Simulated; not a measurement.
The calculation used DFT PBE, scalar-relativistic, plane waves, PAW, and for the lanthanide a 4f-in-core norm-conserving potential. All cells share a 630 eV cutoff and Γ-centred k meshes spaced at most about 0.3 Å⁻¹ (about 0.25 or finer for metals, 2π included). No spin polarisation.

All energies are static (0 K, no zero-point motion).

Question: Order these relaxed structures of Dy₃Br by energy, lowest first, with the energy over the lowest of them.
A. Space group P6/mmm (No. 191), hexagonal, a = 5.389 Å, c = 5.251 Å. Around Dy on a site of symmetry -6m2 lie 3 Dy at 3.11 Å, 3 Br at 3.11 Å and 6 Dy at 4.07 Å; around Dy on a site of symmetry 6/mmm lie 2 Br at 2.63 Å and 12 Dy at 4.07 Å; around Br lie 2 Dy at 2.63 Å and 6 Dy at 3.11 Å.
B. Space group Fm-3m (No. 225), cubic, a = 7.816 Å. Dy on a site of symmetry m-3m is surrounded by 8 Dy at 3.38 Å and 6 Br at 3.91 Å; Dy on a site of symmetry -43m has 4 Br at 3.38 Å, 4 Dy at 3.38 Å and 6 Dy at 3.91 Å; Br has 8 Dy at 3.38 Å and 6 Dy at 3.91 Å.
C. Space group Pm-3m (No. 221), cubic, a = 4.872 Å. Dy has 4 Br at 3.44 Å and 8 Dy at 3.44 Å; around Br lie 12 Dy at 3.44 Å.

Answer: C (0 meV/atom), B (125 meV/atom), A (315 meV/atom). Forms: C Pm-3m; B BiF3 (D0_3) type, Fm-3m; A Li3N type, P6/mmm. Counting Dy atoms around Br (those within 1.25 times the shortest such distance or 1.15 times the sum of covalent radii, 1.27 where that leaves under three; a plus sign parts nearer from farther groups): C has Br 12; B has Br 8+6; A has Br 2+6. All come from invented guesses. The lowest form computed isn't among them: it has space group Cmmm (No. 65), 29.5 Å³/atom and lies 0.40 eV/atom below the best shown.

Cells relaxed within their symmetry can be saddle points. Some types were kept out of the candidates beforehand, so the set may lack a known form.

The lanthanide is trivalent by construction, without f bands, f moments or other valences.
